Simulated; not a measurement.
# RaCl2 (MoSi2 type): a single-point run

Aim: a sound single-point run of RaCl2 (MoSi2 type). The structure is shown as the input types it.

Method: DFT PBE, scalar-relativistic, plane waves, PAW.

2 further runs of the same task are left out: 2 that didn't finish.

### Step 1. The structure to begin with

It takes space group I4/mmm (No. 139, tetragonal). The conventional cell has a = 4.293 Å, b = 4.293 Å, c = 9.878 Å, α = 90.00°, β = 90.00°, γ = 90.00°. Ra (site symmetry 4/mmm) is surrounded by 10 Cl at 3.37 to 3.42 Å. Cl (site symmetry 4mm) has 5 Cl at 3.13 to 3.53 Å and 5 Ra at 3.37 to 3.42 Å as nearest neighbours.

As a file:

```
CELL_PARAMETERS angstrom
-2.14642 2.14642 4.93899
2.14642 -2.14642 4.93899
2.14642 2.14642 -4.93899
ATOMIC_POSITIONS crystal
Ra 0.00000 0.00000 0.00000
Cl 0.34154 0.34154 0.00000
Cl 0.65846 0.65846 0.00000
```

### Step 2. Input and run

Input file input.yaml:

```yaml
crystal:
  lattice:
    - [-2.1464180606, 2.1464180606, 4.9389924633]
    - [2.1464180606, -2.1464180606, 4.9389924633]
    - [2.1464180606, 2.1464180606, -4.9389924633]
  atoms:
    - { symbol: Ra, position: [0.0, 0.0, 0.0] }
    - { symbol: Cl, position: [0.3415389999, 0.3415389999, 0.0] }
    - { symbol: Cl, position: [0.6584610001, 0.6584610001, 0.0] }
basis:
  ecutwfc: 600
  ecutrho_ratio: 5
kpoints:
  mp_grid: { grid: [1, 1, 1] }
hamiltonian:
  xc: pbe
scf:
  occupations: { method: gaussian, width: 0.05 }
  max_iter: 60
output:
  forces: true
  stress: true
```

The run is started by

```console
$ dft run input.yaml --threads 2 --pin off --max-ram 3072MiB --backend cpu --events-out ev --progress --plain --runs-dir out
```

What happens when this is run?

The run converged and reported no error. That alone doesn't make the input a sound one.

The suspect setting: kpoints.mp_grid.grid is [1, 1, 1]. Band dispersion is ignored when only one k-point is used.

The test: set kpoints.mp_grid.grid to [8, 8, 8].

Timing: of two timed runs behind this (inputs of 3 atoms), the shorter took 0.91 s of wall time and the longer 33 s, on 2 threads of Arm Neoverse V1. Among them: PBE single point, 33 s. The hosts were shared, so the times are rough. The program was a development build.
